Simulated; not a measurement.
# GdB2Rh3, relaxation

input.yaml:

```yaml
crystal:
  lattice:
    - [2.72346736, 4.70176835, 0.0]
    - [2.72346736, -4.70176835, 0.0]
    - [0.01923359, 0.0, -3.14834446]
  atoms:
    - { symbol: Gd, position: [0.0, 0.0, 0.0] }
    - { symbol: Rh, position: [0.5, 0.5, 0.5] }
    - { symbol: Rh, position: [0.5, 0.0, 0.5] }
    - { symbol: Rh, position: [0.0, 0.5, 0.5] }
    - { symbol: B, position: [0.336, 0.664, 0.0] }
    - { symbol: B, position: [0.664, 0.336, 0.0] }
kpoints:
  mp_grid: { grid: [4, 4, 6], shift: [0, 0, 0] }
magnetization:
  spin_polarized: true
scf:
  occupations: { method: fermi_dirac, width: 0.0163 }
  lower_state_search: "off"
hamiltonian:
  pseudopotentials: { kind: paw }
  xc: pbe
  hubbard:
    projectors: all-electron-ortho-atomic
    sites: [{ species: Gd, l: f, u_eff: 2.46 }]
basis:
  ecutwfc: 420
  fft_grid_basis: typed
relax:
  max_steps: 60
  cell: { p_target: 0.0 }
  f_tol: 0.03
output:
  forces: true
  stress: true
  eigenvalues: true
  bader: true
  populations: true
  elf: true
  write_potential: true
  volumetric_format: npy
  dos:
    e_range: [-12, 8]
    de: 0.05
    projected: { site_lists: { B: [B], Gd: [Gd], Rh: [Rh] } }
  write_density: true
checkpoint:
  read: saved_state
```

Launch command:

```bash
dft run input.yaml --threads 2 --pin off --max-ram 4096MiB --backend cpu --events-out ev --progress --plain --runs-dir out
```

Origin of the cell: a known structure type with other elements, at an estimated volume, so it need not be a known compound.

The saved state is a converged single point of the same cell, with its larger moments on Gd1 up.

Steps («new basis» is an SCF on plane waves selected anew at the same cell):

```
step  ΔF (meV/atom)  max force component (eV/Å)  P (GPa)  volume (Å³)  SCF iterations   step was
   1            0.0                       0.227    -0.88        80.63              10   accepted
   2           -1.6                       0.108     0.91        79.98               7   accepted
   3           -2.1                       0.016     0.82        80.04               7   accepted
   4           -2.2                       0.013    -0.08        80.37               5   accepted
   5           -2.2                       0.000     0.03        80.34               5   accepted
   6           -2.2                       0.001     0.03        80.34               7  new basis
```

Step 1, with forces in eV/Å:

```xyz
6
Lattice="2.723 4.702 0.000 2.723 -4.702 0.000 0.019 0.000 -3.148" Properties=species:S:1:pos:R:3:forces:R:3 pbc="T T T" step=1
Gd    0.000    0.000    0.000    0.000    0.000    0.000
Rh    2.733    0.000   -1.574    0.000    0.000    0.000
Rh    1.371    2.351   -1.574    0.000    0.000    0.000
Rh    1.371   -2.351   -1.574    0.000    0.000    0.000
B     2.723   -1.542    0.000    0.000   -0.227    0.000
B     2.723    1.542    0.000    0.000    0.227    0.000
```

Step 2, with forces in eV/Å:

```xyz
6
Lattice="2.707 4.679 0.005 2.707 -4.679 0.005 0.013 0.000 -3.157" Properties=species:S:1:pos:R:3:forces:R:3 pbc="T T T" step=2
Gd    0.000    0.000    0.000    0.000    0.000    0.000
Rh    2.714    0.000   -1.574    0.000    0.000    0.000
Rh    1.360    2.339   -1.576    0.000    0.000    0.000
Rh    1.360   -2.339   -1.576    0.000    0.000    0.000
B     2.707   -1.548    0.005    0.000   -0.108    0.000
B     2.707    1.548    0.005    0.000    0.108    0.000
```

Step 3, with forces in eV/Å:

```xyz
6
Lattice="2.696 4.668 0.010 2.696 -4.668 0.010 0.008 0.000 -3.179" Properties=species:S:1:pos:R:3:forces:R:3 pbc="T T T" step=3
Gd    0.000    0.000    0.000    0.000    0.000    0.000
Rh    2.700    0.000   -1.580    0.000    0.000    0.000
Rh    1.352    2.334   -1.585    0.000    0.000    0.000
Rh    1.352   -2.334   -1.585    0.000    0.000    0.000
B     2.696   -1.558    0.010    0.000    0.016    0.000
B     2.696    1.558    0.010    0.000   -0.016    0.000
```

Step 6, with forces in eV/Å:

```xyz
6
Lattice="2.701 4.679 0.008 2.701 -4.679 0.008 0.010 0.000 -3.178" Properties=species:S:1:pos:R:3:forces:R:3 pbc="T T T" step=6
Gd    0.000    0.000    0.000    0.000    0.000    0.000
Rh    2.706    0.000   -1.581    0.000    0.000    0.000
Rh    1.355    2.339   -1.585    0.000    0.000    0.000
Rh    1.355   -2.339   -1.585    0.000    0.000    0.000
B     2.701   -1.560    0.008    0.000    0.001    0.000
B     2.701    1.560    0.008    0.000   -0.001    0.000
```

| Quantity | Value |
| --- | --- |
| Free energy lowered by | 2.2 meV/atom |
| Volume change | -0.37 % |
| Final pressure | 0.03 GPa |
| Relaxation steps listed | 6 |
| Gap on the mesh | none (metal) |
| Site moments at the end (small spheres, which read low) | Gd1 +7.0 μB |
| Total moment | 7.08 μB |

Caveats: no spin-orbit coupling, though heavy elements are present; the k mesh is coarse if the cell is a metal; the magnetic state was chosen at the start cell and may not be the lowest after relaxing; the relaxation held the start's symmetry, so the end may be a saddle point.

It ran for 2.1 min on 2 threads of Intel(R) Xeon(R) Platinum 8259CL CPU @ 2.50GHz (Skylake/Cascade Lake), on a shared host, peak memory 0.74 GiB, from a saved density.
